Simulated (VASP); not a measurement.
# Ru20O in VASP: relaxation of the atoms with PBEsol

Aim: the relaxation of the atoms of Ru20O with PBEsol.

Program: VASP 6.6.1. These are calculated values, not measurements. Logs are shortened: lines on timing, memory, paths and dates and some standing lists are left out, and cuts for length are marked.

**1. The structure**

The cell holds a slab with vacuum, 21 atoms: a = 5.412 Å, b = 5.412 Å, c = 22.564 Å, α = 90.00°, β = 90.00°, γ = 60.00°.

The cell was built by a generator and needn't be a form met in nature.

**2. Relaxation of the atoms, PBEsol**

INCAR

```
PREC     = Accurate       # precision mode
ENCUT    = 520            # plane-wave cutoff, eV
EDIFF    = 1E-7           # SCF threshold, eV
ISMEAR   = 1              # smearing method
SIGMA    = 0.15           # smearing width, eV
LREAL    = F              # projectors in reciprocal space
LASPH    = T              # aspherical terms in the spheres
NELM     = 100            # most SCF steps
ALGO     = Normal         # electronic algorithm
ISIF     = 2              # what is computed and relaxed
LWAVE    = F              # write WAVECAR
LCHARG   = F              # write CHGCAR
LDIPOL   = T            
IDIPOL   = 3            
DIPOL    = 0.5 0.5 0.512
GGA      = PS             # functional
IBRION   = 2              # ionic algorithm
NSW      = 40             # ionic steps
EDIFFG   = -0.01          # ionic threshold
```

KPOINTS

```
Automatic mesh
0
Gamma
  6 6 1
```

POSCAR

```
Ru20O
1.0
    5.4120000000      0.0000000000      0.0000000000
    2.7060000000      4.6869294900      0.0000000000
    0.0000000000      0.0000000000     22.5640000000
Ru O
20 1
Direct
    0.0000000000      0.0000000000      0.3102286800
    0.5000000000      0.0000000000      0.3102286800
    0.0000000000      0.5000000000      0.3102286800
    0.5000000000      0.5000000000      0.3102286800
    0.8333333300      0.3333333300      0.4051143400
    0.3333333300      0.3333333300      0.4051143400
    0.8333333300      0.8333333300      0.4051143400
    0.3333333300      0.8333333300      0.4051143400
    0.0000000000      0.0000000000      0.5000000000
    0.5000000000      0.0000000000      0.5000000000
    0.0000000000      0.5000000000      0.5000000000
    0.5000000000      0.5000000000      0.5000000000
    0.8333333300      0.3333333300      0.5948856600
    0.3333333300      0.3333333300      0.5948856600
    0.8333333300      0.8333333300      0.5948856600
    0.3333333300      0.8333333300      0.5948856600
    0.0000000000      0.0000000000      0.6897713200
    0.5000000000      0.0000000000      0.6897713200
    0.0000000000      0.5000000000      0.6897713200
    0.5000000000      0.5000000000      0.6897713200
    0.8333333300      0.3333333300      0.7429533800
```

Potentials or basis: VASP PAW PBE potentials, release 64 (Ru_pv, O).

The run is started by

```
$ cat potpaw_PBE.64/Ru_pv/POTCAR potpaw_PBE.64/O/POTCAR > POTCAR
$ mpirun -np 8 vasp_std > vasp.out
```

OUTCAR:

```text
PREC = Accurate
   ENCUT = 520
   EDIFF = 1E-7
   ISMEAR = 1
   LREAL = F
   LASPH = T
   NELM = 100
   ISIF = 2
   GGA = PS
   IBRION = 2
   NSW = 40
   EDIFFG = -0.01

 ion  position               nearest neighbor table
   1  0.000  0.000  0.310-   8 2.65   5 2.65   7 2.65   2 2.71   2 2.71   3 2.71   4 2.71   3 2.71
                             4 2.71
   2  0.500  0.000  0.310-   7 2.65   6 2.65   8 2.65   1 2.71   1 2.71   3 2.71   4 2.71   4 2.71
                             3 2.71
   3  0.000  0.500  0.310-   6 2.65   7 2.65   5 2.65   4 2.71   4 2.71   1 2.71   2 2.71   2 2.71
                             1 2.71
   4  0.500  0.500  0.310-   5 2.65   8 2.65   6 2.65   3 2.71   3 2.71   1 2.71   2 2.71   1 2.71
                             2 2.71
   5  0.833  0.333  0.405-   4 2.65  12 2.65   1 2.65   9 2.65   3 2.65  11 2.65   6 2.71   6 2.71
                             7 2.71   8 2.71   7 2.71   8 2.71
   6  0.333  0.333  0.405-   3 2.65  11 2.65   2 2.65  10 2.65   4 2.65  12 2.65   5 2.71   5 2.71
                             7 2.71   8 2.71   8 2.71   7 2.71
   7  0.833  0.833  0.405-   2 2.65  10 2.65   3 2.65  11 2.65   1 2.65   9 2.65   8 2.71   8 2.71
                             5 2.71   6 2.71   6 2.71   5 2.71
   8  0.333  0.833  0.405-   1 2.65   9 2.65   4 2.65  12 2.65   2 2.65  10 2.65   7 2.71   7 2.71
                             5 2.71   6 2.71   5 2.71   6 2.71
   9  0.000  0.000  0.500-   8 2.65  16 2.65  13 2.65   5 2.65  15 2.65   7 2.65  10 2.71  10 2.71
[... 8 lines left out ...]
                            15 2.71  16 2.71  15 2.71  16 2.71
  14  0.333  0.333  0.595-  19 2.65  11 2.65  18 2.65  10 2.65  20 2.65  12 2.65  13 2.71  13 2.71
                            15 2.71  16 2.71  16 2.71  15 2.71
  15  0.833  0.833  0.595-  18 2.65  10 2.65  19 2.65  11 2.65  17 2.65   9 2.65  16 2.71  16 2.71
                            13 2.71  14 2.71  14 2.71  13 2.71
  16  0.333  0.833  0.595-  17 2.65   9 2.65  20 2.65  12 2.65  18 2.65  10 2.65  15 2.71  15 2.71
                            13 2.71  14 2.71  13 2.71  14 2.71
  17  0.000  0.000  0.690-  21 1.97  16 2.65  13 2.65  15 2.65  18 2.71  18 2.71  19 2.71  20 2.71
                            19 2.71  20 2.71
  18  0.500  0.000  0.690-  15 2.65  14 2.65  16 2.65  17 2.71  17 2.71  19 2.71  20 2.71  20 2.71
                            19 2.71
  19  0.000  0.500  0.690-  21 1.97  14 2.65  15 2.65  13 2.65  20 2.71  20 2.71  17 2.71  18 2.71
                            18 2.71  17 2.71
  20  0.500  0.500  0.690-  21 1.97  13 2.65  16 2.65  14 2.65  19 2.71  19 2.71  17 2.71  18 2.71
                            17 2.71  18 2.71
  21  0.833  0.333  0.743-  20 1.97  17 1.97  19 1.97

  LATTYP: Found a hexagonal cell.
 ALAT       =     5.4120000041
 C/A-ratio  =     4.1692535076

  Lattice vectors:

 A1 = (  -2.7060000000,  -4.6869294900,   0.0000000000)
 A2 = (   5.4120000000,   0.0000000000,   0.0000000000)
 A3 = (   0.0000000000,   0.0000000000,  22.5640000000)

Analysis of symmetry for initial positions (statically):
=====================================================================
 Subroutine PRICEL returns:
 Original cell was already a primitive cell.

 Routine SETGRP: Setting up the symmetry group for a
 hexagonal supercell.

 Subroutine GETGRP returns: Found  6 space group operations
 (whereof  2 operations were pure point group operations)
 out of a pool of 24 trial point group operations.

The static configuration has the point symmetry C_1h.
 The point group associated with its full space group is C_3v.

Analysis of symmetry for dynamics (positions and initial velocities):
=====================================================================
 Subroutine PRICEL returns:
 Original cell was already a primitive cell.

 Routine SETGRP: Setting up the symmetry group for a
 hexagonal supercell.

 Subroutine GETGRP returns: Found  6 space group operations
 (whereof  2 operations were pure point group operations)
 out of a pool of 24 trial point group operations.

The dynamic configuration has the point symmetry C_1h.
 The point group associated with its full space group is C_3v.

 Subroutine INISYM returns: Found  6 space group operations
 (whereof  2 operations are pure point group operations),
 and found     1 'primitive' translations

----------------------------------------------------------------------------------------

                                     Primitive cell

  volume of cell :     572.3508

  direct lattice vectors                    reciprocal lattice vectors
     5.412000000  0.000000000  0.000000000     0.184774575 -0.106679651  0.000000000
     2.706000000  4.686929490  0.000000000     0.000000000  0.213359301  0.000000000
     0.000000000  0.000000000 22.564000000     0.000000000  0.000000000  0.044318383

  length of vectors
     5.412000000  5.412000004 22.564000000     0.213359301  0.213359301  0.044318383

  position of ions in fractional coordinates (direct lattice)
     0.000000000  0.000000000  0.310228680
[... 92 lines left out ...]
   ISPIN  =      1    spin polarized calculation?
   LNONCOLLINEAR =      F non collinear calculations
   LSORBIT =      F    spin-orbit coupling
   LASPH  =      T    aspherical Exc in radial PAW
   ENCUT  =  520.0 eV  38.22 Ry    6.18 a.u.  10.06 10.06 41.95*2*pi/ulx,y,z
   NELM   =    100;   NELMIN=  2; NELMDL= -5     # of ELM steps
   EDIFF  = 0.1E-06   stopping-criterion for ELM
   LREAL  =      F    real-space projection
   EDIFFG = -.1E-01   stopping-criterion for IOM
   NSW    =     40    number of steps for IOM
   IBRION =      2    ionic relax: 0-MD 1-quasi-New 2-CG
   NFREE  =      1    steps in history (QN), initial steepest desc. (CG)
   ISIF   =      2    stress and relaxation
   ISYM   =      2    0-nonsym 1-usesym 2-fastsym
   POTIM  = 0.5000    time-step for ionic-motion
   TEBEG  =    0.0;   TEEND  =   0.0 temperature during run
   PSTRESS=    0.0 pullay stress
   NELECT =     286.0000    total number of electrons
   NUPDOWN=      -1.0000    fix difference up-down
   EMIN   =  10.00;   EMAX   =-10.00  energy-range for DOS
   EFERMI =   0.00;   METHOD = LEGACY
   ISMEAR =     1;   SIGMA  =   0.15  broadening in eV -4-tet -1-fermi 0-gaus
   EFERMI_NEDOS =   21; number of points for ismear=-14 and -15
   IALGO  =     38    algorithm
   IMIX   =      4    mixing-type and parameters
     AMIX     =   0.40;   BMIX     =  1.00
     AMIX_MAG =   1.60;   BMIX_MAG =  1.00
  volume/ion in A,a.u.               =      27.25       183.92
  Fermi-wavevector in a.u.,A,eV,Ry     =   1.299100  2.454944 22.962036  1.687662
  Thomas-Fermi vector in A             =   2.430386
   LORBIT       =      0    0 simple, 1 ext, 2 COOP (PROOUT), +10 PAW based schemes
   GGA     = PS    functional components
   LHFCALC =     F    Hartree Fock is set to
   AEXX    =    0.0000 exact exchange contribution
   IVDW    =     0    specifies the selected vdW correction
   LEPSILON=     F    determine dielectric tensor
   LRPA    =     F    only Hartree local field effects (RPA)
 conjugate gradient relaxation of ions
 non-spin polarized calculation
 Methfessel and Paxton  Order N= 1 SIGMA  =   0.15
  energy-cutoff  :      520.00
  volume of cell :      572.35
 maximum number of plane-waves:     15468
   NGX = 21   NGY = 21   NGZ = 83

--------------------------------------- Ionic step        1  -------------------------------------------

 number of electron     285.9999989 magnetization

 Free energy of the ion-electron system (eV)
  ---------------------------------------------------
  ext. energy  EPLUGINS =         0.00000000
  ---------------------------------------------------
  free energy    TOTEN  =      -201.50902777 eV

  energy without entropy =     -201.50806563  energy(sigma->0) =     -201.50870706

------------------------ aborting loop because EDIFF is reached ----------------------------------------

  FORCE on cell =-STRESS in cart. coord.  units (eV):
  Direction    XX          YY          ZZ          XY          YZ          ZX
  --------------------------------------------------------------------------------------
  -------------------------------------------------------------------------------------
  Total      -23.5283201    -23.5283202    -18.3726142      0.0000000      0.0000000      0.0000000
  in kB      -65.8626505    -65.8626506    -51.4303216      0.0000000      0.0000000      0.0000000
  external PRESSURE =     -61.0518742 kB  Pullay stress =       0.0000000 kB
[... 146 lines left out ...]
  FREE ENERGIE OF THE ION-ELECTRON SYSTEM (eV)
  ---------------------------------------------------
  free  energy   TOTEN  =      -201.9242621577 eV

  energy  without entropy=     -201.9041593274  energy(sigma->0) =     -201.91756121

 dipolmoment           0.000000      0.000000     -0.012665 electrons x Angstroem

[... ionic steps 4 to 13 ...]

--------------------------------------- Ionic step       14  -------------------------------------------

 number of electron     286.0000011 magnetization

------------------------ aborting loop because EDIFF is reached ----------------------------------------
[... 52 lines left out ...]
 number of electron     286.0000011 magnetization

------------------------ aborting loop because EDIFF is reached ----------------------------------------

 vacuum level on the upper side and lower side of the slab       (xc-potential included)        -0.045        -0.151

  FORCE on cell =-STRESS in cart. coord.  units (eV):
  Direction    XX          YY          ZZ          XY          YZ          ZX
  --------------------------------------------------------------------------------------
  -------------------------------------------------------------------------------------
  Total      -16.8342726    -16.8342726     -0.4573812      0.0000000      0.0000000     -0.0000000
  in kB      -47.1240534    -47.1240535     -1.2803439      0.0000000      0.0000000     -0.0000000
  external PRESSURE =     -31.8428169 kB  Pullay stress =       0.0000000 kB
[... 42 lines left out ...]
--------------------------------------- Ionic step       16  -------------------------------------------

 number of electron     286.0000011 magnetization

 dipolmoment           0.000000      0.000000      0.011362 electrons x Angstroem

 Free energy of the ion-electron system (eV)
  ---------------------------------------------------
  ext. energy  EPLUGINS =         0.00000000
  ---------------------------------------------------
  free energy    TOTEN  =      -202.10730384 eV

  energy without entropy =     -202.08555898  energy(sigma->0) =     -202.10005555

 E-fermi :   3.5363     XC(G=0):  -7.6818

 val. band max:        3.5284041073   @ k =   0.5000   0.0000   0.0000
 cond. band min:       3.5375766336   @ k =  -0.3333   0.3333   0.0000
 fundamental gap:      0.0091725263
 Fermi energy:         3.5363426335

 k-point     1 :       0.0000    0.0000    0.0000
  band No.  band energies     occupation
      1     -40.4039      2.00000
      2     -40.2045      2.00000
      3     -40.1695      2.00000
      4     -40.1695      2.00000
      5     -40.1324      2.00000
      6     -40.1271      2.00000
[... 1095 lines left out ...]
    154       4.2778     -0.00000
    155       4.2952     -0.00000
 [bands above 155 left out]

------------------------ aborting loop because EDIFF is reached ----------------------------------------

 vacuum level on the upper side and lower side of the slab       (xc-potential included)         0.002        -0.137

  FORCE on cell =-STRESS in cart. coord.  units (eV):
  Direction    XX          YY          ZZ          XY          YZ          ZX
  --------------------------------------------------------------------------------------
  -------------------------------------------------------------------------------------
  Total      -16.8057442    -16.8057442     -0.3933417      0.0000000      0.0000000      0.0000000
  in kB      -47.0441940    -47.0441941     -1.1010785      0.0000000      0.0000000      0.0000000
  external PRESSURE =     -31.7298222 kB  Pullay stress =       0.0000000 kB
[... 36 lines left out ...]
  FREE ENERGIE OF THE ION-ELECTRON SYSTEM (eV)
  ---------------------------------------------------
  free  energy   TOTEN  =      -202.1073038428 eV

  energy  without entropy=     -202.0855589752  energy(sigma->0) =     -202.10005555

 reached required accuracy - stopping structural energy minimisation

 vacuum level on the upper side and lower side of the slab         8.734         8.598
```

Wall time 33 min (8 MPI ranks of AMD EPYC 9R45 (Zen 5), shared host); peak memory 0.27 GiB.

Results:

```yaml
Free_energy: -202.1073 eV
Energy_gained_by_relaxing: 28.5 meV/atom
Ionic_steps: 16
Largest_force_after_relaxing: 0.005 eV/Å
Band_gap_on_the_k_mesh: none (metal or under the smearing width)
```

Forces in eV/Å, atoms in the order of the input:
```
Ru   0.000 -0.003  0.000
Ru   0.000  0.000  0.005
Ru   0.003  0.002  0.000
Ru  -0.003  0.002  0.000
Ru   0.000  0.000 -0.001
Ru   0.000 -0.001  0.002
Ru  -0.001  0.001  0.002
Ru   0.001  0.001  0.002
Ru   0.000 -0.001  0.001
Ru   0.000  0.000 -0.002
Ru   0.001  0.001  0.001
Ru  -0.001  0.001  0.001
Ru   0.000  0.000  0.002
Ru   0.000  0.000  0.000
Ru   0.000  0.000  0.000
Ru   0.000  0.000  0.000
Ru   0.000  0.001 -0.003
Ru   0.000  0.000  0.001
Ru  -0.001  0.000 -0.003
Ru   0.001  0.000 -0.003
O    0.000  0.000 -0.004
```

Step by step:
```tsv
step	energy change (eV)	largest force (eV/Å)	pressure (GPa)
1	0.0000	1.3672	-6.11
2	-0.4148	1.2948	-5.19
3	-0.4152	1.3385	-5.14
4	-0.5273	0.5501	-4.39
5	-0.5366	0.5125	-4.09
6	-0.5744	0.2281	-3.98
7	-0.5748	0.2484	-3.97
8	-0.5883	0.1434	-3.74
9	-0.5940	0.1736	-3.45
10	-0.5970	0.1151	-3.21
11	-0.5972	0.0949	-3.25
12	-0.5981	0.0395	-3.18
13	-0.5981	0.0291	-3.19
14	-0.5982	0.0174	-3.18
15	-0.5982	0.0171	-3.18
16	-0.5983	0.0048	-3.17
```

Final structure:
```
Ru O
1.0
     5.41200    0.00000    0.00000
     2.70600    4.68693    0.00000
     0.00000    0.00000   22.56400
Ru O
20 1
Direct
  0.99720 0.00561 0.31511
  0.50000 0.00000 0.31426
  0.99720 0.49719 0.31511
  0.50561 0.49719 0.31511
  0.83333 0.33333 0.40456
  0.33277 0.33446 0.40577
  0.83446 0.83277 0.40577
  0.33277 0.83277 0.40577
  0.99972 0.00055 0.49995
  0.50000 0.00000 0.49848
  0.99972 0.49972 0.49995
  0.50055 0.49972 0.49995
  0.83333 0.33333 0.59321
  0.33063 0.33874 0.59545
  0.83874 0.83063 0.59545
  0.33063 0.83063 0.59545
  0.00985 0.98030 0.68771
  0.50000 0.00000 0.68333
  0.00985 0.50985 0.68771
  0.48030 0.50985 0.68771
  0.83333 0.33333 0.73716
```

Caveat: the PAW data sets were made with another functional, which shifts forces and pressure a little.
